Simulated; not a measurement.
This trial cell of Pd₃PtSe₄ was written down by chemical analogy (P4_2/m, No. 84). Its size is a guess.

```cif
data_structure
_symmetry_space_group_name_H-M 'P4_2/m'
_symmetry_Int_Tables_number 84
_cell_length_a 6.8600
_cell_length_b 6.8600
_cell_length_c 7.0400
_cell_angle_alpha 90.000
_cell_angle_beta 90.000
_cell_angle_gamma 90.000
_cell_volume 331.30
loop_
_atom_site_label
_atom_site_type_symbol
_atom_site_symmetry_multiplicity
_atom_site_Wyckoff_symbol
_atom_site_fract_x
_atom_site_fract_y
_atom_site_fract_z
_atom_site_occupancy
Pd1 Pd 4 j 0.25000 0.52500 0.50000 1
Pd2 Pd 2 e 0.00000 0.00000 0.75000 1
Pt1 Pt 2 c 0.00000 0.50000 0.00000 1
Se1 Se 8 k 0.19000 0.32000 0.77000 1
```

These are results of DFT PBE, scalar-relativistic, plane waves, PAW, not measurements. Cutoff 420 eV, Gaussian smearing, Γ-centred meshes. Cell and atoms relax first on a coarse mesh, the cell is then made exact in the group found at 0.06 to 0.08 Å, and last on a converged mesh; the steps can't lower the symmetry of their start. No spin polarisation.

A guess keeps its type if space group and coordination stay and the shape of the cell changes little (axis ratios within about 15 %, angles within 6°); the volume may change.

Question: Will the relaxed cell still be of the starting type?

Answer: It keeps its type. The symmetry stays P4_2/m (No. 84). The volume per atom shrinks by 0.8 %, from 20.7 to 20.5 Å³. The shortest distance goes from 2.40 Å (Pd–Se) to 2.45 Å (Pt–Se). The ratio c/a of the conventional cell changes by a factor of 1.00. Counting neighbours within 15 % of an atom's shortest distance, the start has Pd 4, Pt 4, Se 4 and the end Pd 4, Pt 4, Se 4.

The last run used a 6×6×6 mesh for its 16-atom cell and Gaussian smearing of 0.10 eV. These runs have no spin–orbit coupling, which can matter for Pt. A later test with randomly moved atoms came back to the same energy, though modes that don't fit the test's cell weren't probed.

Wall times with 16 atoms in the input, where recorded: PBE single point (2 runs), 88 to 91 s each; PBE cell relaxation (2 runs), 43 s to 4.1 min each. They ran on one thread of AMD EPYC 9R45 (Zen 5). Launch command: `dft run input.yaml --threads 1 --pin off --max-ram 2560MiB --backend cpu --events-out ev --progress --plain --runs-dir out`. Each time covers all that its run computed. The hosts were shared with other jobs. The program was a development build.
